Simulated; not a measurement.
An ordered 8-atom cell of GaB3As4 on the zincblende lattice (P-4m2) at its r2SCAN geometry, run in a plane-wave code at 2 levels of theory. Values at 0 K without nuclear motion; spin polarisation is off, and the phase may be a hypothetical one.

The r2SCAN input:
```yaml
crystal:
  lattice:
    - [3.5142731425, 0.0, 0.0]
    - [0.0, 3.5142731425, 0.0]
    - [0.0, 0.0, 10.1782588688]
  atoms:
    - { symbol: B, position: [0.0, 0.0, 0.7689644916] }
    - { symbol: As, position: [0.0, 0.5, 0.8846513355] }
    - { symbol: B, position: [0.5, 0.5, 0.0] }
    - { symbol: As, position: [0.5, 0.0, 0.1153486645] }
    - { symbol: B, position: [0.0, 0.0, 0.2310355084] }
    - { symbol: As, position: [0.0, 0.5, 0.3450131323] }
    - { symbol: Ga, position: [0.5, 0.5, 0.5] }
    - { symbol: As, position: [0.5, 0.0, 0.6549868677] }
kpoints:
  mp_grid: { grid: [8, 8, 4] }
  band_path:
    path:
      - [0.0, 0.0, 0.0]
      - [0.0, 0.5, 0.0]
      - [0.5, 0.5, 0.0]
      - [0.0, 0.0, 0.5]
      - [0.0, 0.5, 0.5]
      - [0.5, 0.5, 0.5]
      - [0.0, 0.0, 0.395833]
    npoints: 1
hamiltonian:
  xc: r2scan
scf:
  occupations: { method: fixed }
  n_extra_bands: 6
output:
  forces: true
  stress: true
  eigenvalues: true
```

Main results, then, where recorded, the levels near the gap in eV from the Fermi energy (columns number the bands from 0), one row a point of the path (Γ, X, M, Z, R, A, Γ–Z (0.79)):
```
Crystal: 8 atoms, lattice volume = 125.703 Å³
Symmetry: 8 space group operations
Space group: P-4m2 (ITA 115)
```
```
Basis set: ecut = 500 eV, 3205 PW (Γ)
Bands: 47, of which v1, the nominal top of the filled ones, is band 41 counted from 1 (40 counted from 0)
k-points: 45 of 256 (time reversal used)
Free energy (F): -23718.692434 eV
Fermi energy:    10.637800 eV
--- Forces (eV/Å), atoms counted from 1 ---
  atom   1  B       0.00000      0.00000    -0.00219
  atom   2  As      0.00000      0.00000    -0.00122
  atom   3  B       0.00000      0.00000      0.00000
  atom   4  As      0.00000      0.00000      0.00122
  atom   5  B       0.00000      0.00000      0.00219
  atom   6  As      0.00000      0.00000      0.00375
  atom   7  Ga      0.00000      0.00000      0.00000
  atom   8  As      0.00000      0.00000    -0.00375
--- Stress (GPa, compression-positive) ---
       -0.087968       0.000000       0.000000
        0.000000      -0.087968       0.000000
        0.000000       0.000000       0.135032
  P = ⅓ Tr σ = -0.0136 GPa (-0.136 kbar)
```
```tsv
band_37	band_38	band_39	band_40	band_41	band_42	band_43
-2.427	-0.573	0.000	0.000	0.779	0.789	1.484
-2.721	-2.283	-2.243	-0.575	1.462	1.635	2.659
-4.593	-4.331	-4.331	-4.056	0.784	1.097	1.097
-1.964	-1.964	-0.524	-0.524	0.718	0.729	1.769
-2.817	-2.781	-2.737	-0.581	2.335	2.416	2.420
-4.861	-4.687	-4.642	-4.642	1.901	2.201	2.201
-2.017	-1.727	-0.465	-0.465	0.716	0.743	1.730
```

r2SCAN gives an indirect gap of 0.72 eV, from Γ to Γ–Z (0.79 of the way from Γ); the least direct gap is 0.78 eV at Γ.

HSE06. Against the first input these blocks differ (the band path and keys that only write files left aside):
```yaml
kpoints:
  mp_grid: { grid: [4, 4, 2] }
hamiltonian:
  xc: hse06
```

```
Basis set: ecut = 420 eV, 2447 PW (Γ)
Bands: 47, of which v1, the nominal top of the filled ones, is band 41 counted from 1 (40 counted from 0)
k-points: 12 of 32
Exchange kernel: α = 0.2500, screened, ω = 0.2079 Å⁻¹, Wigner–Seitz truncation, v(0) = 1026.9062 eV·Å³, q-mesh 4×4×2
hybrid outer 1: dexx = +2.736e-2 eV, tail = 1.74e-4 eV
hybrid outer 2: dexx = +2.358e-6 eV, tail = 8.30e-8 eV, Δε = 4.05e-3 eV, ΔF = 8.47e-3 eV/Å
hybrid outer 3: dexx = +9.233e-10 eV, tail = 1.06e-9 eV, Δε = 6.26e-5 eV, ΔF = 2.45e-5 eV/Å
Free energy (F): -23680.681829 eV
Fermi energy:    10.396205 eV
--- Forces (eV/Å), atoms counted from 1 ---
  atom   1  B       0.00000      0.00000      0.01979
  atom   2  As      0.00000      0.00000    -0.01045
  atom   3  B       0.00000      0.00000      0.00000
  atom   4  As      0.00000      0.00000      0.01045
  atom   5  B       0.00000      0.00000    -0.01979
  atom   6  As      0.00000      0.00000    -0.19734
  atom   7  Ga      0.00000      0.00000      0.00000
  atom   8  As      0.00000      0.00000      0.19734
--- Stress (GPa, compression-positive) ---
        0.048454       0.000000       0.000000
        0.000000       0.048454       0.000000
        0.000000       0.000000      -1.068835
  P = ⅓ Tr σ = -0.3240 GPa (-3.240 kbar)
```
```tsv
band_37	band_38	band_39	band_40	band_41	band_42	band_43
-2.502	-0.557	0.000	0.000	1.233	1.264	1.966
-2.806	-2.335	-2.287	-0.587	1.978	2.169	3.239
-4.756	-4.476	-4.476	-4.198	1.213	1.477	1.477
-2.010	-2.010	-0.511	-0.511	1.180	1.188	2.267
-2.906	-2.866	-2.822	-0.594	2.870	2.978	2.998
-5.045	-4.871	-4.799	-4.799	2.381	2.609	2.609
-2.066	-1.717	-0.452	-0.452	1.173	1.207	2.221
```

HSE06 gives an indirect gap of 1.17 eV, from Γ to Γ–Z (0.79 of the way from Γ); the least direct gap is 1.23 eV at Γ. The lowest empty level at M lies only 40 meV higher, so the place of the conduction bottom isn't settled. With the atoms held, the mean pressure is -0.3 GPa (compression positive). (The program warns that its thresholds are loose for a hybrid's stress.)

Small level splittings and stresses of the hybrids carry the error of their coarser meshes.

Totals of different functionals can't be compared.

The runs are scalar-relativistic, without spin-orbit coupling.

Timing: 5 timed runs behind this (inputs of 8 atoms) needed 11 to 67 s of wall time each (median 23 s), on 4 threads of Arm Neoverse V2. For example: r2SCAN single point, 15 s; r2SCAN relaxation, 23 s; HSE06 single point, 67 s. Launch command: `dft run input.yaml --threads 4 --pin off --max-ram 6451MiB --backend cpu --events-out ev --progress --plain --runs-dir out`. Each time covers all that its run computed. The hosts were shared, and the program was a development build.
